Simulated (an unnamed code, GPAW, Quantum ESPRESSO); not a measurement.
# Photoemission of a SiC sheet with a substitutional Fe in every 6 sites, part 3 of 10

Wanted: the XPS lines and the band structure of a SiC sheet with a substitutional Fe in every 6 sites.

unnamed code, Quantum ESPRESSO 7.5 and GPAW 26.7.0; DFT, PBE, plane-wave PAW, default files, scalar-relativistic (the session's first sound run).

So far, gap on the path (eV): step 2 (the plain sheet) 2.55.

### Step 4. Bands, DOS and potential (continued)

A(k,E), total, spin dn over k along the path and E. Zero: Fermi level.

Values in eV⁻¹, 12 rows by 16 columns, each cell a mean:
```
0.05 0.12 0.34 0.61 0.58 0.68 0.89 0.82 0.50 0.84 0.93 0.57 0.26 0.13 0.09 0.05
0.15 0.38 0.21 0.16 0.34 0.69 0.71 0.71 0.60 0.13 0.06 0.33 0.55 0.50 0.42 0.14
0.84 0.48 0.33 0.30 0.44 0.75 0.87 0.82 0.62 0.54 0.52 0.44 0.35 0.38 0.52 0.85
0.58 0.64 0.69 0.70 0.68 0.45 0.35 0.39 0.54 0.51 0.38 0.58 0.87 0.87 0.69 0.58
0.26 0.27 0.29 0.31 0.28 0.28 0.28 0.28 0.27 0.33 0.46 0.46 0.34 0.29 0.26 0.26
0.63 0.65 0.64 0.43 0.32 0.31 0.31 0.31 0.31 0.28 0.31 0.49 0.62 0.65 0.64 0.63
0.35 0.42 0.58 1.06 1.21 1.17 1.22 1.20 1.20 1.27 1.28 1.01 0.69 0.52 0.44 0.36
0.34 0.46 0.65 0.58 0.66 0.67 0.62 0.64 0.68 0.59 0.34 0.22 0.33 0.49 0.40 0.33
0.74 0.57 0.42 0.34 0.17 0.17 0.17 0.17 0.11 0.07 0.06 0.05 0.06 0.11 0.46 0.73
0.05 0.12 0.15 0.08 0.06 0.03 0.02 0.02 0.09 0.24 0.46 0.56 0.23 0.17 0.10 0.05
0.38 0.31 0.14 0.07 0.03 0.02 0.01 0.01 0.02 0.01 0.02 0.08 0.44 0.46 0.41 0.38
0.02 0.01 0.01 0.01 0.01 0.00 0.00 0.00 0.00 0.01 0.01 0.01 0.01 0.01 0.01 0.02
```
Columns: k along the path (Å⁻¹) from 0 to 3.20; rows upwards: E (eV) from -9.7 to 4.44.

Peaks of A(k,E) at the labelled points: for each region the eleven nearest the zero at most, each over 6 % of that point's highest, less those above the energy where the solved bands run out; weight and spread sum the levels within three half widths or 0.3 eV, so near peaks share levels. Peaks of the spectral function:

```
point  weight on  E (eV)  A (1/eV)  weight near the peak  rms spread of levels (eV)
    K      total   -4.94     1.778                 0.599                      0.044
    K      total    -3.7     1.789                 1.074                      0.152
    K      total   -3.48      1.44                 0.725                       0.11
    K      total   -2.12     2.761                 0.783                          0
    K      total    -1.8     2.879                 0.818                          0
    K      total   -1.08     1.129                 0.314                          0
    K      total   -0.38     1.095                 0.311                          0
    K      total    0.52     2.949                 0.832                          0
    K      total    0.84     2.875                 0.795                          0
    K      total    1.76     4.725                 1.971                      0.101
    K      total     2.4     0.508                 0.144                      0.055
    Γ      total    -3.7     5.953                 3.852                      0.155
    Γ      total   -3.48     5.184                 2.549                       0.11
    Γ      total   -2.12     1.567                 0.435                          0
    Γ      total    -1.8     1.366                 0.364                          0
    Γ      total   -1.08      1.29                 0.372                          0
    Γ      total   -0.38     1.292                 0.378                          0
    Γ      total    0.52      1.29                 0.335                          0
    Γ      total    0.84     1.563                 0.411                          0
    Γ      total    1.52      3.99                 2.058                      0.118
    Γ      total    1.76     3.847                 2.058                      0.118
    Γ      total    2.44      4.34                 1.712                      0.055
    M      total    -2.7     1.707                 0.842                      0.135
    M      total   -2.34     1.988                 1.281                      0.194
    M      total   -2.06     2.223                 1.078                       0.14
    M      total   -0.84     1.701                 0.603                      0.053
    M      total   -0.24     3.059                 1.231                      0.064
    M      total    0.22     2.048                 0.827                       0.11
    M      total    0.44     1.641                 1.187                      0.211
    M      total    0.72     1.477                 0.702                      0.142
    M      total     1.2     1.509                 0.756                      0.135
    M      total    1.46     1.433                 0.756                      0.135
    M      total    2.74     3.326                 1.431                      0.063
```

The DOS has structure finer than the step of the table below, so its rows give means over 1 eV, whole bins alone (the curve runs from -15.7 to 4.22 eV). Peaks (eV: height): total -3.4: 8.41, -2.1: 5.27, -0.3: 6.05, 1.1: 5.40; C 2p -6.2: 2.16, -4.3: 2.80, -3.4: 4.57, -2.1: 3.03; Fe 3d -3.4: 2.26, -1.0: 2.42, -0.4: 4.04, 1.1: 2.26; Si 3p -11.0: 1.28, -3.8: 1.24, -3.4: 1.29, 2.7: 1.18; C 2s -13.0: 0.998, -12.2: 0.964, -11.0: 2.70, 1.1: 0.557.

* holds the states left over by the projection beside any projected weight of its own. The DOS by E, zero at the Fermi level; means over each step; 7 of 8 lines; values in states/eV/cell:

```
E (eV)   total    C 2p    Fe 3d    Si 3p     C 2s    Si 3s    Fe 4s
   -15       0       0        0        0        0        0        0
   -14   0.508  0.0193  0.00507   0.0161    0.240    0.181   0.0413
   -13    1.51   0.116   0.0195    0.138    0.703    0.476   0.0410
   -12    1.41   0.105   0.0360    0.278    0.686    0.269   0.0221
   -11    2.56  0.0468   0.0860    0.727     1.53   0.0740   0.0662
   -10  0.0107  1.2e-4   5.0e-4  0.00306  0.00678   4.9e-5   3.9e-5
    -9       0       0        0        0        0        0        0
    -8   0.747   0.367   0.0139   0.0524   0.0565    0.246  0.00429
    -7    1.34   0.652   0.0844    0.154    0.148    0.280   0.0131
    -6    1.97   0.971    0.307    0.309    0.165    0.153   0.0431
    -5    1.16   0.659    0.145    0.250   0.0243   0.0382   0.0288
    -4    5.14    2.74     1.21    0.835    0.117   0.0933   0.0885
    -3    4.60    2.54     1.22    0.695   0.0266   0.0235   0.0407
    -2    3.04    1.72     1.10    0.146  0.00834  0.00711   0.0141
    -1    1.70   0.144     1.19    0.250  0.00609   0.0203   0.0703
     0    3.88   0.925     2.16    0.487   0.0275   0.0583    0.127
     1    4.15    1.39     1.74    0.267    0.349    0.109   0.0340
     2   0.789   0.190    0.135    0.339   0.0350  0.00905   0.0185
     3    2.38   0.460   0.0971    0.805    0.139   0.0813    0.209
```

Sums over each group's atoms; a table of it gives point samples, which can step over narrow peaks. The DOS of the group by E, zero at the Fermi level; values in states/eV:

```
E (eV)  centre: C 2p  centre: Fe 3d  next shell: Si 3p  centre: C 2s  next shell: Si 3s  centre: Fe 4s
   -15             0              0                  0             0                  0              0
   -14       0.00504        0.00175            0.00256        0.0858             0.0663         0.0171
   -13         0.166         0.0261              0.193         0.926              0.624         0.0370
   -12         0.119         0.0394              0.302         0.749              0.302         0.0225
   -11        0.0586          0.138               1.19          2.52             0.0905          0.108
   -10             0              0                  0             0                  0              0
    -9             0              0                  0             0                  0              0
    -8         0.163        0.00185            0.00835        0.0123              0.143         1.1e-4
    -7         0.459         0.0778              0.115         0.121              0.178        0.00561
    -6          1.27          0.409              0.399         0.212              0.191         0.0608
    -5         0.484         0.0926              0.220        0.0120             0.0358        0.00915
    -4          2.14          0.939              0.718        0.0977             0.0884         0.0467
    -3          2.14          0.991              0.523        0.0192             0.0175         0.0260
    -2          2.69           1.67              0.141        0.0130            0.00989         0.0238
    -1         0.154           2.04              0.330       0.00667             0.0224          0.144
     0         0.897           1.51              0.424        0.0203             0.0484         0.0848
     1          1.68           2.16              0.342         0.500              0.159         0.0283
     2        0.0678         0.0235              0.348       0.00295             9.2e-4        0.00114
     3         0.514          0.108              0.871         0.146             0.0744          0.236
     4         0.214         0.0219              0.243         0.123              0.250         0.0284
```

This run's widths, added to any smearing of the DOS itself: Gaussian 0.3 eV, Lorentzian 0.1 eV plus 0.03 an eV of depth. The intensity by binding energy, zero at the Fermi level; values in % of the maximum within 13 eV:

```
binding energy (eV)  21.2 eV  150 eV  400 eV  1486.7 eV  8047.8 eV
               -1.0    0.679    1.19    1.18       1.28      0.802
               -0.5     1.31    2.83    2.82       2.94       1.65
                0.0     15.4    41.1    40.9       41.4       21.1
                0.5     20.1    80.9    80.9       80.7       39.8
                1.0     11.6    57.1    57.1       56.7       29.2
                1.5     11.1    13.8    13.3       12.9       5.20
                2.0     60.2    52.6    49.9       46.3       12.9
                2.5     47.1    38.5    36.7       35.1       11.0
                3.0     64.6    45.6    43.3       43.4       18.1
                3.5     97.1    70.4    67.4       70.2       35.1
                4.0     68.3    46.0    44.6       51.8       37.5
                4.5     49.2    29.0    28.2       36.8       38.6
                5.0     18.6    9.07    8.89       12.9       14.3
                5.5     13.3    6.19    6.17       9.79       11.3
                6.0     29.5    17.2    17.8       31.6       42.9
                6.5     22.0    13.2    14.0       26.9       38.6
                7.0     17.5    7.92    9.17       25.4       45.5
                7.5     26.1    9.37    11.8       41.9       84.5
                8.0     8.97    3.29    4.35       16.6       34.7
                8.5     2.26    1.24    1.54       4.70       8.51
                9.0     1.24    1.03    1.26       3.49       5.51
                9.5     1.02    1.24    1.55       4.20       6.08
               10.0     1.34    2.21    2.82       7.59       10.2
               10.5     4.42    8.03    10.3       27.0       33.4
               11.0     9.86    20.3    26.2       70.2       89.1
               11.5        -    13.5    17.8       51.5       73.2
               12.0        -    11.0    15.0       48.0       76.5
               12.5        -    9.23    13.0       44.6       76.2
               13.0        -    10.4    15.2       56.0        102
               13.5        -    8.55    12.8       49.1       94.0
               14.0        -    3.71    5.55       21.4       41.6
               14.5        -    1.24    1.80       6.62       12.4
               15.0        -   0.660   0.933       3.27       5.92
               15.5        -   0.436   0.604       2.04       3.62
```

Maxima picked by a test of local sharpness, so broad peaks and shoulders can be missing; peaks within 0.45 eV of a curve's cut are left out. Valence peaks, by row:

```
photon energy (eV)  binding energy (eV)  height (% of the maximum within 13 eV)  main shell  its share (%)
              21.2                  7.4                                      27        C 2p          90.35
              21.2                  6.2                                   35.17        C 2p          89.56
              21.2                  3.4                                     100        C 2p           92.6
              21.2                  2.1                                   64.92        C 2p          91.91
              21.2                 0.25                                   27.21        C 2p          64.36
               150                13.05                                   10.45        C 2s          64.73
               150                11.05                                   20.51        C 2s          70.65
               150                 7.35                                   9.956       Fe 3d          31.95
               150                  6.2                                   21.23       Fe 3d          66.02
               150                  3.4                                   72.26       Fe 3d          83.16
               150                 2.15                                   56.98       Fe 3d          89.55
               150                  0.9                                   63.15       Fe 3d          96.36
               150                  0.3                                     100       Fe 3d          95.57
               400                13.05                                    15.3        C 2s          58.31
               400                11.05                                   26.48        C 2s          72.18
               400                  7.4                                   12.35       Si 3s          39.71
               400                  6.2                                    22.1       Fe 3d          62.91
               400                  3.4                                   69.05       Fe 3d          86.32
               400                 2.15                                   54.18       Fe 3d          93.43
               400                  0.9                                   63.23       Fe 3d          95.47
               400                 0.35                                     100       Fe 3d           94.9
              1487                 13.1                                   56.94       Si 3s          48.97
              1487                12.15                                   48.87        C 2s          54.31
              1487                11.05                                   71.35        C 2s           76.8
              1487                 7.45                                   42.62       Si 3s          70.34
              1487                  6.2                                   39.93       Si 3s          34.25
              1487                 3.45                                   71.12       Fe 3d          73.61
              1487                 2.15                                   50.41       Fe 3d          88.71
              1487                  0.9                                   62.72       Fe 3d          85.01
              1487                  0.3                                     100       Fe 3d          83.74
              8048                13.15                                     105       Si 3s          64.23
              8048                 12.2                                   79.83       Si 3s          55.48
              8048                 11.1                                   91.68        C 2s          67.32
              8048                 7.45                                   85.36       Si 3s          84.93
              8048                  6.2                                   54.88       Si 3s          60.27
              8048                  4.3                                   43.66       Fe 4s          42.82
              8048                 2.15                                   14.16       Fe 3d          43.92
              8048                  0.9                                   31.38       Fe 4s          56.13
              8048                  0.3                                   49.99       Fe 4s          49.85
```

From the Fermi level. The planar mean, electrostatic potential by z:

z (Å), planar mean, electrostatic potential (eV) and a bar from the least value:
```
     0.00        4.6 ##############################
     0.44        4.7 ##############################
     0.73        4.7 ##############################
     1.17        4.7 ##############################
     1.61        4.7 ##############################
     1.90        4.7 ##############################
     2.34        4.7 ##############################
     2.78        4.7 ##############################
     3.07        4.7 ##############################
     3.51        4.7 ##############################
     3.95        4.7 ##############################
     4.24        4.7 ##############################
     4.68        4.7 ##############################
     5.12        4.5 ##############################
     5.41        4.2 #############################
     5.85        3.0 ############################
     6.29       -1.5 ######################
     6.58       -8.9 #############
     7.02      -19.5 
     7.46      -13.9 #######
     7.90       -3.8 ###################
     8.19        0.1 ########################
     8.63        3.1 ############################
     9.07        4.0 #############################
     9.36        4.2 #############################
     9.80        4.3 #############################
    10.24        4.3 ##############################
    10.53        4.4 ##############################
    10.97        4.4 ##############################
    11.41        4.4 ##############################
    11.70        4.4 ##############################
    12.14        4.4 ##############################
    12.58        4.4 ##############################
    12.87        4.4 ##############################
    13.31        4.4 ##############################
    13.75        4.4 ##############################
    14.04        4.4 ##############################
    14.48        4.5 ##############################
```

Measured cost: 46 s on 8 threads of Arm Neoverse V2, shared host (unnamed code, SCF, states at listed k-points, fields at the nuclei and DOS, PBE, spin-polarised, FeSi2C3, 6 atoms, k-mesh 12×12×1, cutoff 420 eV).

(Continued in part 4 of 10.)

[Logs are printed without paths, hosts, clocks, repeated set-up lines and the standing remarks that a program may print on its own settings, such as how far it seeks lower states.]

[Hosts, paths, dates, database ids (printed as entryN), source tags and the programs' standing remarks are cut or masked in the printed files.]

[Maps of the electrostatic potential energy from the unnamed code leave out the sawtooth potential of an applied field or a dipole correction, so their vacuum need not be flat; work functions include it.]
